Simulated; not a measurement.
The calculation used DFT PBE, scalar-relativistic, plane waves, PAW. Cutoff 420 eV, Γ-centred meshes of about 0.25 Å⁻¹ or finer for metals and 0.3 Å⁻¹ for insulators (2π included), Gaussian smearing. No spin polarisation.

Relaxed forms of Si2WC3:

Cell 1. Space group P3m1 (No. 156), trigonal, a = 3.014 Å, c = 8.089 Å. Si on its first site is surrounded by 4 C at 1.84–1.94 Å and 1 W at 2.47 Å; around Si on its second site lie 4 C at 1.83–1.88 Å; W is surrounded by 3 C at 2.14 Å, 3 C at 2.38 Å and 1 Si at 2.47 Å; around C on its first site lie 3 Si at 1.94 Å and 3 W at 2.38 Å; 2 more sites not described.

Cell 2. Space group Cmc2_1 (No. 36), orthorhombic, a = 9.830 Å, b = 5.661 Å, c = 4.826 Å. Si has 4 C at 1.86–1.91 Å and 1 W at 2.88 Å; W has 3 C at 2.08 Å, 1 C at 2.24 Å, 1 C at 2.64 Å, 2 Si at 2.88 Å and 2 W at 2.96 Å; C on a site of symmetry 1 has 3 Si at 1.86–1.88 Å and 1 W at 2.08 Å; around C on a site of symmetry m lie 2 Si at 1.91 Å, 1 W at 2.08 Å and 1 W at 2.24 Å.

Task: How do gap and energy differ between these forms?

Result: Gaps on the mesh: 0.76 eV for cell 1, none for cell 2. Lowest in energy is cell 1; cell 2 lies 167 meV/atom higher. The lowest form also has the widest gap. Counting C atoms around Si and W (those within 1.25 times the shortest such distance or 1.15 times the sum of covalent radii; a plus sign parts nearer from farther groups): cell 1 (P3m1, 10.6 Å³/atom) has Si 4, W 3+3; cell 2 (Cmc2_1, 11.2 Å³/atom) has Si 4, W 4+1.

Gaps are read on each cell's k mesh and can be smaller between its points; Kohn–Sham gaps at this level usually fall short of measured ones, and a small gap can close altogether. Even the lowest cell shown lies +0.14 eV/atom against the elements' standard structures at this level. Spin–orbit coupling, which can matter for W, is left out. With atoms moved at random, cell 1 came back. Cell 2 had no clear such test and can be a saddle point. Some candidate types were left out of the draw beforehand, so a known form may be missing.

Wall-clock times, where recorded: PBE cell relaxation (2 runs, 6 to 12 atoms), 22 s to 2.4 min each on one thread; PBE phonon run, 4.8 min on 3 threads. They ran on Intel Xeon 6975P-C (Granite Rapids). Launch command of the longest: `dft run input.yaml --threads 3 --pin off --max-ram 7680MiB --backend cpu --events-out ev --progress --plain --runs-dir out`. This isn't a like-for-like benchmark. The hosts were shared, so the times are rough. The program was a development build.
